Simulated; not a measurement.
# MgZrN2: the cell at several levels of theory

How does the equilibrium cell of MgZrN2 as one 8-atom ordering (I4_1/amd) on the rocksalt lattice depend on the functional? It is relaxed with PBE and r2SCAN. This is a trial cell built on a prototype, not taken from a measured structure, and it needn't be the compound's ground state.

Code: an electronic-structure code. PAW datasets, plane waves, zero pressure. Computed, not measured; no magnetism was allowed, and the structure may never have been made.

## (1) The system as given

This is the cell as the run starts from it, not yet at rest; its lengths are not the crystal's.

It is tetragonal, I4_1/amd (No. 141); a = 4.569 Å, c = 9.139 Å in the conventional setting, 11.93 Å³ an atom. Mg has 6 N at 2.28 Å; N has 3 Mg at 2.28 Å and 3 Zr at 2.28 Å; Zr has 6 N at 2.28 Å.

The structure in full:

```xyz
8
Lattice="-2.2847 2.2847 4.5693 2.2847 -2.2847 4.5693 2.2847 2.2847 -4.5693" Properties=species:S:1:pos:R:3 pbc="T T T"
Mg    0.0000    2.2847    2.2847
N     0.0000    2.2847    0.0000
Mg    0.0000    0.0000    0.0000
N     0.0000    0.0000    6.8540
Zr    2.2847    0.0000    2.2847
N     2.2847    0.0000    0.0000
Zr    0.0000    0.0000    4.5693
N     0.0000    0.0000    2.2847
```

## (2) Relaxation with PBE

File input.yaml:

```yaml
crystal:
  lattice:
    - [-2.284664, 2.284664, 4.569328]
    - [2.284664, -2.284664, 4.569328]
    - [2.284664, 2.284664, -4.569328]
  atoms:
    - { symbol: Mg, position: [0.75, 0.25, 0.5] }
    - { symbol: "N", position: [0.5, 0.0, 0.5] }
    - { symbol: Mg, position: [0.0, 0.0, 0.0] }
    - { symbol: "N", position: [0.75, 0.75, 0.0] }
    - { symbol: Zr, position: [0.25, 0.75, 0.5] }
    - { symbol: "N", position: [0.0, 0.5, 0.5] }
    - { symbol: Zr, position: [0.5, 0.5, 0.0] }
    - { symbol: "N", position: [0.25, 0.25, 0.0] }
kpoints:
  mp_grid: { grid: [8, 8, 8] }
hamiltonian:
  xc: pbe
scf:
  occupations: { method: fermi_dirac, width: 0.02 }
relax:
  f_tol: 0.005
  cell: {}
```

Standard output:

```text
Engine: dft, x86_64-unknown-linux-gnu
Pseudopotentials: kind: paw
Pseudopotential: Mg, paw, valence charge 10, recommended cutoff 420 eV (normal), Mg.paw
Pseudopotential: N, paw, valence charge 5, recommended cutoff 420 eV (normal), N.paw
Pseudopotential: Zr, paw, valence charge 12, recommended cutoff 420 eV (normal), Zr.paw
Functional definition: PBE
  parameter kappa = 0.804
  parameter beta = 0.06672455060314922
  exchange = pbe_x(kappa = kappa, mu = beta*pi^2/3)
  correlation = pbe_c(beta = beta)
Crystal: 8 atoms, lattice volume = 95.402 Å³
Basis set: ecut = 420 eV, 1855 PW (Γ), exchange–correlation on 80×80×80 points (8 copies of the dense FFT grid, shifted against one another)
Bands: 40, of which v1, the nominal top of the filled ones, is band 32 counted from 1 (31 counted from 0)
Symmetry: 16 space group operations
Space group: I41/amd (ITA 141), of the structure as read, at distance tolerance 4.6e-5 Å
k-points: 59 of 512
Non-local potential: Mg, projectors of the file, l = 0: 3, l = 1: 2, l = 2: 1
Non-local potential: N, projectors of the file, l = 0: 2, l = 1: 2, l = 2: 1
Non-local potential: Zr, projectors of the file, l = 0: 3, l = 1: 2, l = 2: 2, l = 3: 2
PAW form: soft (Blöchl's): semilocal exchange-correlation on the pseudo side does not see the compensation charge
PAW one-centre angular grid: Mg, 110 points (default); XC on 64 Gauss nodes
PAW one-centre angular grid: N, 110 points (default); XC on 64 Gauss nodes
PAW one-centre angular grid: Zr, 590 points (default); XC on 64 Gauss nodes
Initial density: superposition of atomic densities (neutral atoms: chi_scale 0, normalization atom), corrected by the library's trained network
Initial wavefunctions: pseudopotential atomic-orbital guess
Functional: x = pbe(κ = 0.804, μ = 0.2195149727645171), c = pbe(β = 0.06672455060314922)
SCF iter   1: F=—  HF=-13761.934437 eV  |F-HF|=—  |Δ(HF+E_count)|=         —  Δρ=4.41e-3  dr2=1.71e-2  ethr=1.77e-3  ⟨swp⟩=6.2  Hψ=10084  notcnv=0
preconditioner: auto → Resta (q_TF=auto, 2.553 Å⁻¹)  ε∞=6.5  [insulator: Δε(μ)=0.569 eV  Ē_g=9.161 eV  σ=0.020 eV  W_gap=1.00  n_scr=30 (ndim 8)  ℏωp=21.5 eV  f_vac=0.000  D(μ)=0.00/eV (n_scr^D=0)  ε∞_Penn≈6.5]
SCF iter   2: F=—  HF=-13761.930922 eV  |F-HF|=—  |Δ(HF+E_count)|=   3.52e-3  Δρ=1.85e-3  dr2=1.54e-3  ethr=2.67e-5  ⟨swp⟩=2.0  Hψ=3773  notcnv=0  defer=146
SCF iter   3: F=—  HF=-13761.930760 eV  |F-HF|=—  |Δ(HF+E_count)|=   1.62e-4  Δρ=9.11e-4  dr2=4.27e-4  ethr=2.40e-6  ⟨swp⟩=2.0  Hψ=2813  notcnv=0  defer=146
SCF iter   4: F=—  HF=-13761.930761 eV  |F-HF|=—  |Δ(HF+E_count)|=   1.27e-6  Δρ=1.13e-4  dr2=5.68e-6  ethr=6.67e-7  ⟨swp⟩=2.1  Hψ=3163  notcnv=0  defer=146
SCF iter   5: F=—  HF=-13761.930579 eV  |F-HF|=—  |Δ(HF+E_count)|=   1.82e-4  Δρ=1.55e-5  dr2=2.07e-7  ethr=8.88e-9  ⟨swp⟩=2.0  Hψ=3451  notcnv=0  defer=146
SCF iter   6: F=-13761.930579 eV  HF=-13761.930579 eV  |F-HF|=3.72e-9  |Δ(HF+E_count)|=   2.63e-8  Δρ=2.72e-6  dr2=5.42e-9  ethr=1.56e-10  ⟨swp⟩=4.1  Hψ=8138  notcnv=0
SCF 1 converged in 6 iterations: F = -13761.930579 eV  dr2 = 5.42e-9
relax step   1: F+E_penalty+E_count = -13761.93057922 eV  Δ(F+E_penalty+E_count) = +0.000e0 eV  max|allowed force component| = 1.057e0 eV/Å  Δτ_max = 0.0000 Å  P = -8.102 GPa  Ω = 95.402 Å³  (6 SCF iters, dr2 threshold 1.00e-7 eV, accepted)
Crystal: 8 atoms, lattice volume = 90.527 Å³
Basis set: ecut = 420 eV, 1791 PW (Γ), exchange–correlation on 80×80×80 points (8 copies of the dense FFT grid, shifted against one another)
Initial density: handed on by an earlier stage of this run
Initial wavefunctions: those handed on with the density
iter 1 solved again at ethr=2.26e-4 eV; its pass at ethr=3.10e-3 eV (dr2=1.45e-1 eV) is discarded
SCF iter   1: F=—  HF=-13762.197888 eV  |F-HF|=—  |Δ(HF+E_count)|=         —  Δρ=1.12e-2  dr2=1.45e-1  ethr=2.26e-4  ⟨swp⟩=1.2  Hψ=12082  notcnv=0
preconditioner: auto → Resta (q_TF=auto, 2.575 Å⁻¹)  ε∞=6.2  [insulator: Δε(μ)=0.593 eV  Ē_g=9.636 eV  σ=0.020 eV  W_gap=1.00  n_scr=30 (ndim 8)  ℏωp=22.1 eV  f_vac=0.000  D(μ)=0.00/eV (n_scr^D=0)  ε∞_Penn≈6.2]
SCF iter   2: F=—  HF=-13762.161688 eV  |F-HF|=—  |Δ(HF+E_count)|=   3.62e-2  Δρ=4.53e-3  dr2=3.47e-2  ethr=2.26e-4  ⟨swp⟩=2.0  Hψ=3662  notcnv=0
SCF iter   3: F=—  HF=-13762.152244 eV  |F-HF|=—  |Δ(HF+E_count)|=   9.44e-3  Δρ=2.15e-3  dr2=6.34e-3  ethr=5.42e-5  ⟨swp⟩=2.3  Hψ=3537  notcnv=0
SCF iter   4: F=—  HF=-13762.150496 eV  |F-HF|=—  |Δ(HF+E_count)|=   1.75e-3  Δρ=5.33e-4  dr2=1.84e-4  ethr=9.91e-6  ⟨swp⟩=2.0  Hψ=3944  notcnv=0
SCF iter   5: F=—  HF=-13762.150357 eV  |F-HF|=—  |Δ(HF+E_count)|=   1.39e-4  Δρ=6.72e-5  dr2=3.38e-6  ethr=2.88e-7  ⟨swp⟩=2.1  Hψ=3622  notcnv=0
SCF iter   6: F=-13762.150358 eV  HF=-13762.150358 eV  |F-HF|=4.66e-8  |Δ(HF+E_count)|=   1.26e-6  Δρ=1.62e-5  dr2=1.05e-7  ethr=1.25e-9  ⟨swp⟩=4.3  Hψ=8153  notcnv=0
SCF 2 converged in 6 iterations: F = -13762.150358 eV  dr2 = 1.05e-7
relax step   2: F+E_penalty+E_count = -13762.15035814 eV  Δ(F+E_penalty+E_count) = -2.198e-1 eV  max|allowed force component| = 1.763e-1 eV/Å  Δτ_max = 0.0720 Å  P = +4.318 GPa  Ω = 90.527 Å³  energy of the carried Pulay correction = +1.166e-2 eV  (6 SCF iters, dr2 threshold 8.00e-7 eV, accepted)
Crystal: 8 atoms, lattice volume = 92.301 Å³
Basis set: ecut = 420 eV, 1815 PW (Γ), exchange–correlation on 80×80×80 points (8 copies of the dense FFT grid, shifted against one another)
iter 1 solved again at ethr=1.96e-5 eV; its pass at ethr=3.10e-3 eV (dr2=1.26e-2 eV) is discarded
SCF iter   1: F=—  HF=-13762.196207 eV  |F-HF|=—  |Δ(HF+E_count)|=         —  Δρ=3.92e-3  dr2=1.28e-2  ethr=1.96e-5  ⟨swp⟩=2.0  Hψ=12444  notcnv=0
preconditioner: auto → Resta (q_TF=auto, 2.567 Å⁻¹)  ε∞=6.3  [insulator: Δε(μ)=0.492 eV  Ē_g=9.473 eV  σ=0.020 eV  W_gap=1.00  n_scr=30 (ndim 8)  ℏωp=21.9 eV  f_vac=0.000  D(μ)=0.00/eV (n_scr^D=0)  ε∞_Penn≈6.3]
SCF iter   2: F=—  HF=-13762.192955 eV  |F-HF|=—  |Δ(HF+E_count)|=   3.25e-3  Δρ=1.52e-3  dr2=2.07e-3  ethr=1.96e-5  ⟨swp⟩=2.0  Hψ=3716  notcnv=0
SCF iter   3: F=—  HF=-13762.192416 eV  |F-HF|=—  |Δ(HF+E_count)|=   5.38e-4  Δρ=6.84e-4  dr2=4.68e-4  ethr=3.23e-6  ⟨swp⟩=2.2  Hψ=3366  notcnv=0
SCF iter   4: F=—  HF=-13762.192133 eV  |F-HF|=—  |Δ(HF+E_count)|=   2.83e-4  Δρ=1.47e-4  dr2=1.35e-5  ethr=7.31e-7  ⟨swp⟩=2.0  Hψ=3431  notcnv=0
SCF iter   5: F=-13762.192136 eV  HF=-13762.192136 eV  |F-HF|=6.24e-8  |Δ(HF+E_count)|=   2.86e-6  Δρ=1.89e-5  dr2=2.28e-7  ethr=1.25e-9  ⟨swp⟩=3.5  Hψ=9593  notcnv=0
SCF 3 converged in 5 iterations: F = -13762.192136 eV  dr2 = 2.28e-7
relax step   3: F+E_penalty+E_count = -13762.19213626 eV  Δ(F+E_penalty+E_count) = -4.178e-2 eV  max|allowed force component| = 7.949e-2 eV/Å  Δτ_max = 0.0014 Å  P = +0.018 GPa  Ω = 92.301 Å³  energy of the carried Pulay correction = +7.348e-3 eV  (5 SCF iters, dr2 threshold 8.00e-7 eV, accepted)
[... 9 lines left out ...]
relax step   4: F+E_penalty+E_count = -13762.20317312 eV  Δ(F+E_penalty+E_count) = -1.104e-2 eV  max|allowed force component| = 2.459e-2 eV/Å  Δτ_max = 0.0128 Å  P = -0.380 GPa  Ω = 92.681 Å³  energy of the carried Pulay correction = +6.437e-3 eV  (5 SCF iters, dr2 threshold 8.00e-7 eV, accepted)
[... 10 lines left out ...]
relax step   5: F+E_penalty+E_count = -13762.20645304 eV  Δ(F+E_penalty+E_count) = -3.280e-3 eV  max|allowed force component| = 1.959e-3 eV/Å  Δτ_max = 0.0079 Å  P = +0.021 GPa  Ω = 92.641 Å³  energy of the carried Pulay correction = +6.532e-3 eV  (5 SCF iters, dr2 threshold 8.00e-7 eV, accepted)
[... 10 lines left out ...]
relax step   6: F+E_penalty+E_count = -13762.20148832 eV  Δ(F+E_penalty+E_count) = +4.965e-3 eV  max|allowed force component| = 2.191e-3 eV/Å  Δτ_max = 0.0000 Å  P = -0.067 GPa  Ω = 92.641 Å³  stress off target by 1.22e-1 GPa  SCF on the basis re-selected at this cell (its energy is not comparable with the rows above)  (6 SCF iters)
[... 10 lines left out ...]
relax step   7: F+E_penalty+E_count = -13762.20155952 eV  Δ(F+E_penalty+E_count) = -7.119e-5 eV  max|allowed force component| = 1.029e-4 eV/Å  Δτ_max = 0.0008 Å  P = +0.000 GPa  Ω = 92.626 Å³  energy of the carried Pulay correction = +3.473e-5 eV  (5 SCF iters, dr2 threshold 3.74e-8 eV, accepted)
iter 1 solved again at ethr=7.40e-9 eV; its pass at ethr=3.10e-3 eV (dr2=4.73e-6 eV) is discarded
SCF iter   1: F=—  HF=-13762.201534 eV  |F-HF|=—  |Δ(HF+E_count)|=         —  Δρ=7.03e-6  dr2=2.55e-9  ethr=7.40e-9  ⟨swp⟩=3.2  Hψ=16429  notcnv=0
SCF iter   2: F=—  HF=-13762.201526 eV  |F-HF|=—  |Δ(HF+E_count)|=   7.80e-6  Δρ=3.75e-6  dr2=1.10e-9  ethr=3.98e-12  ⟨swp⟩=3.0  Hψ=5560  notcnv=0
SCF iter   3: F=—  HF=-13762.201526 eV  |F-HF|=—  |Δ(HF+E_count)|=   4.39e-8  Δρ=1.83e-6  dr2=3.06e-10  ethr=1.72e-12  ⟨swp⟩=2.2  Hψ=3949  notcnv=0
SCF iter   4: F=-13762.201526 eV  HF=-13762.201526 eV  |F-HF|=7.28e-12  |Δ(HF+E_count)|=   1.33e-8  Δρ=1.98e-7  dr2=3.26e-11  ethr=1.00e-12  ⟨swp⟩=3.2  Hψ=9560  notcnv=0
SCF 8 converged in 4 iterations: F = -13762.201526 eV  dr2 = 3.26e-11
relax step   8: F+E_penalty+E_count = -13762.20152635 eV  Δ(F+E_penalty+E_count) = +3.317e-5 eV  max|allowed force component| = 1.127e-4 eV/Å  Δτ_max = 0.0000 Å  P = -0.001 GPa  Ω = 92.626 Å³  stress off target by 3.55e-3 GPa  SCF on the basis re-selected at this cell (its energy is not comparable with the rows above)  (4 SCF iters)
basis re-selected at this cell: Δ(F+E_penalty+E_count) = +3.317e-5 eV, ΔP = -0.001 GPa vs the last step (what re-selecting the basis moved, of the pressure what is left beyond the Pulay correction that the steps carried, after the strain that the cell walked since its last selection, with what the two solves' SCF thresholds leave and, on support functions, any second-order correction that the steps lacked; it is no measure of the basis error at this ecutwfc). This SCF's stress stands 3.55e-3 GPa from its target on what of the cell is left free (relax.cell.stress_tol is 5.00e-2 GPa) and its largest allowed force component is 1.13e-4 eV/Å (relax.f_tol is 5.00e-3 eV/Å): within both
SCF converged after 4 iterations
Free energy (F): -13762.201526 eV
Harris-Foulkes:  -13762.201526 eV  (|F-HF|=7.28e-12)
Internal energy: -13762.201526 eV  (E = F + TS)
E sigma→0 (E₀):  -13762.201526 eV
Fermi energy:    12.342196 eV
--- Per-component energies (eV) ---
  E_band       = -688.903929
  E_kinetic    = 1348.841163
  E_local      = -4455.821590  (includes V_loc(G=0)·N_el)
  E_nonlocal   = 523.918217
  E_hartree    = 1477.031112
  E_xc         = -629.275301
  E_vxc        = -772.246762  (∫ρ·V_xc dr)
  E_paw        = -6997.972015  (= ΣΔE_a)
  E_vpaw       = -287.657546  (= ΣTr[D̂ρ^β])
  E_aug_tail   = 0.000412  (compensation charges beyond the density's cutoff)
  E_ewald      = -5028.923525
  E_smearing   = -0.000000  (= −TS)
  E_closure    = -0.000000  (closes the sum)
  Σ components = -13762.201526   (vs F -13762.201526, Δ=0.00e0)
--- Forces (eV/Å), atoms counted from 1 ---
  atom   1  Mg    -0.00000000     0.00000000    -0.00000000
  atom   2  N     -0.00000000    -0.00000000     0.00011266
  atom   3  Mg     0.00000000     0.00000000     0.00000000
  atom   4  N     -0.00000000     0.00000000     0.00011266
  atom   5  Zr     0.00000000     0.00000000     0.00000000
  atom   6  N      0.00000000    -0.00000000    -0.00011266
  atom   7  Zr    -0.00000000     0.00000000    -0.00000000
  atom   8  N      0.00000000     0.00000000    -0.00011266
  max |Σ_I F_I| component: 4.77e-18 eV/Å
--- Stress (GPa, compression-positive) ---
       -0.002573      -0.000000      -0.000000
       -0.000000      -0.002573       0.000000
       -0.000000       0.000000       0.003547
  P = ⅓ Tr σ = -0.0005 GPa (-0.005 kbar)
--- Band table (eV; the first three rows and the last of 59) ---
  k-point 0: bands = ["-62.1747", "-62.1729", "-36.0657", "-35.9634", "-28.9572", "-28.9419", "-28.9254", "-28.9254", "-28.9198", "-28.9198", "-14.4489", "-14.2442", "-14.2442", "-14.0678", "-14.0678", "-13.9222", "-2.1525", "-1.0668", "-0.5419", "-0.4987", "8.6736", "8.8666", "8.8666", "9.0711", "9.1079", "9.1079", "9.7328", "11.0411", "11.0411", "12.0024", "12.0212", "12.0212", "12.6458", "14.8076", "14.8076", "15.1673", "15.9374", "16.1298", "16.1298", "17.1324"]
  k-point 1: bands = ["-62.1746", "-62.1730", "-36.0617", "-35.9671", "-28.9568", "-28.9429", "-28.9252", "-28.9248", "-28.9200", "-28.9199", "-14.4579", "-14.2798", "-14.2463", "-14.0861", "-14.0529", "-13.9070", "-1.9740", "-0.9557", "-0.4774", "-0.4308", "8.2119", "8.2724", "8.6105", "8.9776", "9.3205", "9.4896", "9.9385", "10.3294", "10.7716", "11.3179", "11.5071", "11.8191", "13.5098", "14.8376", "14.8943", "15.5307", "16.0879", "16.2753", "16.5864", "17.9683"]
  k-point 2: bands = ["-62.1744", "-62.1731", "-36.0501", "-35.9777", "-28.9556", "-28.9453", "-28.9248", "-28.9237", "-28.9206", "-28.9202", "-14.4770", "-14.3554", "-14.2486", "-14.1310", "-14.0138", "-13.8866", "-1.4999", "-0.6848", "-0.3115", "-0.2625", "7.2726", "7.3629", "8.6182", "9.0073", "9.1307", "9.3569", "9.4419", "10.0210", "10.1392", "10.5221", "10.9646", "11.2599", "14.9094", "15.2115", "15.3080", "16.2106", "16.5386", "16.6091", "17.5746", "19.1369"]
  k-point 58: bands = ["-62.1738", "-62.1738", "-36.0149", "-36.0149", "-28.9495", "-28.9495", "-28.9270", "-28.9270", "-28.9182", "-28.9182", "-14.3032", "-14.3032", "-14.1941", "-14.1941", "-14.0063", "-14.0063", "-1.2493", "-1.2493", "-0.9157", "-0.9157", "8.6186", "8.6186", "8.6283", "8.6283", "10.3427", "10.3427", "10.4308", "10.4308", "11.0315", "11.0315", "11.5974", "11.5974", "13.5522", "13.5522", "13.7094", "13.7094", "16.9781", "16.9781", "17.2791", "17.2791"]
--- Relaxed structure (6 steps of the walk, 6 accepted, 2 SCFs on fresh bases) ---
  F+E_penalty+E_count = -13762.20152635 eV   max|allowed force component| = 1.127e-4 eV/Å   (the final SCF, on the basis selected at the relaxed cell)
  cell:  # Å, volume = 92.6260 Å³
    - [-2.2373915893527925, 2.2373915893527925, 4.625820381457708]
    - [2.2373915893527925, -2.2373915893527925, 4.625820381457708]
    - [2.2373915893527925, 2.2373915893527925, -4.625820381457708]
  atoms:
    - { symbol: Mg, position: [0.75, 0.24999999999999994, 0.49999999999999994] }
    - { symbol: N, position: [0.48992678743698514, -0.010073212563014794, 0.49999999999999994] }
    - { symbol: Mg, position: [7.770862837795902e-19, 7.770862837795906e-19, 3.4966452870917845e-34] }
    - { symbol: N, position: [0.7399267874369853, 0.7399267874369853, 1.0145275806191606e-34] }
    - { symbol: Zr, position: [0.24999999999999994, 0.75, 0.49999999999999994] }
    - { symbol: N, position: [0.01007321256301479, 0.5100732125630147, 0.49999999999999994] }
    - { symbol: Zr, position: [0.5, 0.5, -5.187977880407227e-34] }
    - { symbol: N, position: [0.2600732125630148, 0.2600732125630148, -2.9409089502128776e-34] }
```

It took 16 s on 1 × GPU with 2 threads of an x86-64 CPU, shared host; peak host memory 1.2 GiB.

Ionic steps:

```csv
step,energy change (meV/atom),largest force (eV/Å),pressure (GPa),volume (Å³/atom)
1,0.0,1.0571,-8.10,11.925
2,-27.5,0.1763,4.32,11.316
3,-32.7,0.0795,0.02,11.538
4,-34.1,0.0246,-0.38,11.585
5,-34.5,0.0020,0.02,11.580
6,-33.9,0.0022,-0.07,11.580
7,-33.9,0.0001,0.00,11.578
8,-33.9,0.0001,0.00,11.578
```

Step 6 solves the same cell on a plane-wave basis chosen anew, so the energy can jump there without a move.

The table lists every geometry solved, with passes on a fresh basis, whose energies don't compare exactly with the rows above.

|  | before | after | change |
| --- | --- | --- | --- |
| a (Å) | 4.569 | 4.475 | -2.07 % |
| c (Å) | 9.139 | 9.252 | +1.24 % |
| volume (Å³/atom) | 11.925 | 11.578 | -2.91 % |
| shortest distance (Å) | 2.285 | 2.220 | -2.84 % |
| space group | I4_1/amd | I4_1/amd | same |

[end of part 1 of 2]
